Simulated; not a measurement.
Input

```yaml
crystal:
  lattice:
    - [-2.1416584634, 2.1416584634, 2.1416584634]
    - [2.1416584634, -2.1416584634, 2.1416584634]
    - [2.1416584634, 2.1416584634, -2.1416584634]
  atoms:
    - { symbol: Na, position: [0.0, 0.0, 0.0] }
hamiltonian:
  xc: revpbe0
  pseudopotentials:
    kind: paw
    paw:
      Na: "pseudopotentials/Na.paw"
basis:
  ecutwfc: 420
  fft_grid_basis: typed
kpoints:
  mp_grid: { grid: [5, 5, 5], shift: [0, 0, 0] }
magnetization:
  spin_polarized: false
scf:
  occupations: { method: fermi_dirac, width: 0.1 }
```

and its output:

```
Engine: dft, x86_64-unknown-linux-gnu
Pseudopotentials: kind: paw
Pseudopotential: Na, paw, valence charge 9, recommended cutoff 420 eV (normal) 
Functional definition: revPBE0
  parameter a = 0.25
  parameter kappa = 1.245
  parameter beta = 0.06672455060314922
  exchange = (1 - a)*pbe_x(kappa = kappa, mu = beta*pi^2/3) + a*exact_x
  correlation = pbe_c(beta = beta)
Crystal: 1 atoms, lattice volume = 39.293 Å³
Basis set: ecut = 420 eV, 767 PW (Γ)
Bands: 9, of which v1, the nominal top of the filled ones, is band 5 counted from 1 (4 counted from 0)
Symmetry: 48 space group operations
Space group: Im-3m (ITA 229), of the structure as read, at distance tolerance 3.4e-5 Å
k-points: 10 of 125
Non-local potential: Na, projectors of the file, l = 0: 3, l = 1: 2, l = 2: 1
PAW form: soft (Blöchl's): semilocal exchange-correlation on the pseudo side does not see the compensation charge
PAW frozen core: Na, regenerated for the run's functional, and the local potential with it (the file was generated under x = pbe(κ = 0.804, μ = 0.2195149727645171), c = pbe(β = 0.06672455060314922))
PAW one-centre angular grid: Na, 110 points (default); XC on 64 Gauss nodes
Initial density: superposition of atomic densities (neutral atoms: chi_scale 0, normalization atom), corrected by the library's trained network
Initial wavefunctions: pseudopotential atomic-orbital guess
Functional: x = revpbe(κ = 1.245, μ = 0.2195149727645171), c = pbe(β = 0.06672455060314922), warm-up for x = 0.75 revpbe(κ = 1.245, μ = 0.2195149727645171) + 0.25 exact, c = pbe(β = 0.06672455060314922)
SCF iter   1: F=—  HF=-1488.388312 eV  |F-HF|=—  |Δ(HF+E_count)|=         —  Δρ=2.00e-3  dr2=7.51e-4  ethr=1.77e-3  ⟨swp⟩=9.0  Hψ=447  notcnv=0
iter 2 solved again at ethr=6.09e-7 eV; its pass at ethr=8.35e-6 eV (dr2=5.48e-5 eV) is discarded
SCF iter   2: F=—  HF=-1488.388128 eV  |F-HF|=—  |Δ(HF+E_count)|=   1.83e-4  Δρ=4.11e-4  dr2=5.50e-5  ethr=6.09e-7  ⟨swp⟩=2.1  Hψ=326  notcnv=0
SCF iter   3: F=—  HF=-1488.388187 eV  |F-HF|=—  |Δ(HF+E_count)|=   5.81e-5  Δρ=1.36e-4  dr2=6.97e-6  ethr=6.09e-7  ⟨swp⟩=2.7  Hψ=145  notcnv=0
SCF iter   4: F=—  HF=-1488.388196 eV  |F-HF|=—  |Δ(HF+E_count)|=   9.61e-6  Δρ=4.80e-6  dr2=1.67e-9  ethr=7.75e-8  ⟨swp⟩=2.7  Hψ=146  notcnv=0
SCF iter   5: F=—  HF=-1488.388196 eV  |F-HF|=—  |Δ(HF+E_count)|=   1.11e-8  Δρ=2.10e-6  dr2=7.01e-10  ethr=1.85e-11  ⟨swp⟩=4.0  Hψ=214  notcnv=0
SCF iter   6: F=-1488.388196 eV  HF=-1488.388196 eV  |F-HF|=1.59e-10  |Δ(HF+E_count)|=  4.77e-10  Δρ=7.85e-7  dr2=1.10e-10  ethr=7.79e-12  ⟨swp⟩=3.0  Hψ=174  notcnv=0
SCF 1 converged in 6 iterations: F = -1488.388196 eV  dr2 = 1.10e-10
Initial density: handed on by an earlier stage of this run
Initial wavefunctions: those handed on with the density
Functional: x = 0.75 revpbe(κ = 1.245, μ = 0.2195149727645171) + 0.25 exact, c = pbe(β = 0.06672455060314922)
Frozen-core exchange: fock
iter 1 solved again at ethr=3.80e-5 eV; its pass at ethr=1.00e-1 eV (dr2=3.42e-3 eV) is discarded
SCF iter   1: F=—  HF=-1488.157597 eV  |F-HF|=—  |Δ(HF+E_count)|=         —  Δρ=4.22e-3  dr2=3.47e-3  ethr=3.80e-5  ⟨swp⟩=4.6  Hψ=424  notcnv=0
SCF iter   2: F=—  HF=-1488.155108 eV  |F-HF|=—  |Δ(HF+E_count)|=   2.49e-3  Δρ=6.68e-4  dr2=1.89e-4  ethr=3.69e-5  ⟨swp⟩=3.0  Hψ=177  notcnv=0
SCF iter   3: F=—  HF=-1488.155077 eV  |F-HF|=—  |Δ(HF+E_count)|=   3.06e-5  Δρ=1.48e-4  dr2=8.75e-5  ethr=1.10e-6  ⟨swp⟩=3.0  Hψ=174  notcnv=0
SCF iter   4: F=—  HF=-1488.155932 eV  |F-HF|=—  |Δ(HF+E_count)|=   8.54e-4  Δρ=4.11e-4  dr2=3.06e-5  ethr=3.97e-8  ⟨swp⟩=4.0  Hψ=273  notcnv=0
SCF iter   5: F=-1488.155908 eV  HF=-1488.155908 eV  |F-HF|=4.72e-9  |Δ(HF+E_count)|=   2.39e-5  Δρ=4.38e-6  dr2=6.93e-7  ethr=3.97e-8  ⟨swp⟩=4.0  Hψ=200  notcnv=0
SCF 2 stopped early in 5 iterations: F = -1488.155908 eV  dr2 = 6.93e-7
hybrid outer 1: dexx = +8.335e-4 eV, tail = 6.46e-6 eV
Frozen-core exchange: fock
SCF iter   1: F=—  HF=-1488.155827 eV  |F-HF|=—  |Δ(HF+E_count)|=         —  Δρ=2.13e-5  dr2=8.44e-7  ethr=3.59e-7  ⟨swp⟩=4.9  Hψ=235  notcnv=0
iter 2 solved again at ethr=1.41e-11 eV; its pass at ethr=8.32e-10 eV (dr2=1.27e-9 eV) is discarded
SCF iter   2: F=—  HF=-1488.155827 eV  |F-HF|=—  |Δ(HF+E_count)|=   2.96e-8  Δρ=2.99e-6  dr2=7.75e-7  ethr=1.41e-11  ⟨swp⟩=2.4  Hψ=356  notcnv=0  defer=1
SCF iter   3: F=-1488.155849 eV  HF=-1488.155849 eV  |F-HF|=8.32e-9  |Δ(HF+E_count)|=   2.24e-5  Δρ=5.98e-6  dr2=1.25e-8  ethr=1.40e-11  ⟨swp⟩=4.1  Hψ=252  notcnv=0  defer=1
SCF 3 converged in 3 iterations: F = -1488.155849 eV  dr2 = 1.25e-8
hybrid outer 2: dexx = +3.209e-8 eV, tail = 3.35e-8 eV, Δε = 2.48e-3 eV (about 4.07e-4 eV left of the loop's levels)
hybrid SCF converged: 2 outer / 8 inner (+6 warm-up), last move |dexx| = 3.21e-8 eV, tail = 3.35e-8 eV
Stability not checked: this state was not tested for a lower state beside it, because the functional holds exact exchange (a hybrid, or Hartree-Fock), whose exchange loop this test does not read (fock_operator; see scf.lower_state_search)
Free energy (F): -1488.155849 eV
Frozen-core exchange: fock
Harris-Foulkes:  -1488.155849 eV  (|F-HF|=8.32e-9)
Internal energy: -1488.131981 eV  (E = F + TS)
E sigma→0 (E₀):  -1488.143915 eV
Entropy (-TS):   -0.023868 eV (-23.868 meV/atom)
Fermi energy:    1.750975 eV
--- Per-component energies (eV) ---
  E_band       = -273.881345
  E_kinetic    = 120.452261
  E_local      = -1461.817591  (includes V_loc(G=0)·N_el)
  E_nonlocal   = 114.939868
  E_hartree    = 536.894878
  E_xc         = -29.686379
  E_vxc        = -37.901652  (∫ρ·V_xc dr)
  E_exx        = -46.213261  (= α·E_x^exact, valence–valence)
  E_paw        = -227.162786  (= ΣΔE_a)
  E_vpaw       = 9.084982  (= ΣTr[D̂ρ^β])
  E_aug_tail   = -0.000038  (compensation charges beyond the density's cutoff)
  E_ewald      = -495.491866
  E_core_change = -0.047066  (= ΣΔE_core)
  E_smearing   = -0.023868  (= −TS)
  E_closure    = 0.000000  (closes the sum)
  Σ components = -1488.155849   (vs F -1488.155849, Δ=0.00e0)
--- Band table (eV; the first three rows and the last of 10) ---
  k-point 0: bands = ["-56.6687", "-26.7246", "-26.7246", "-26.7246", "-2.5577", "13.8975", "13.8975"]
  k-point 1: bands = ["-56.6682", "-26.7341", "-26.7277", "-26.7245", "-1.7748", "9.4067", "11.8577"]
  k-point 2: bands = ["-56.6674", "-26.7490", "-26.7325", "-26.7241", "0.7457", "4.9200", "10.5562"]
  k-point 9: bands = ["-56.6665", "-26.7433", "-26.7417", "-26.7417", "4.1511", "7.0288", "7.3805"]
  guard bands above this table: 2 of the run's 9 bands. The solve was not asked for them (output.publish_guard_bands: true or output.eigenvalues: true publishes all)
```

Cost: the run behind this needed 3.2 s on 4 threads (processor not recorded). The program was a development build.
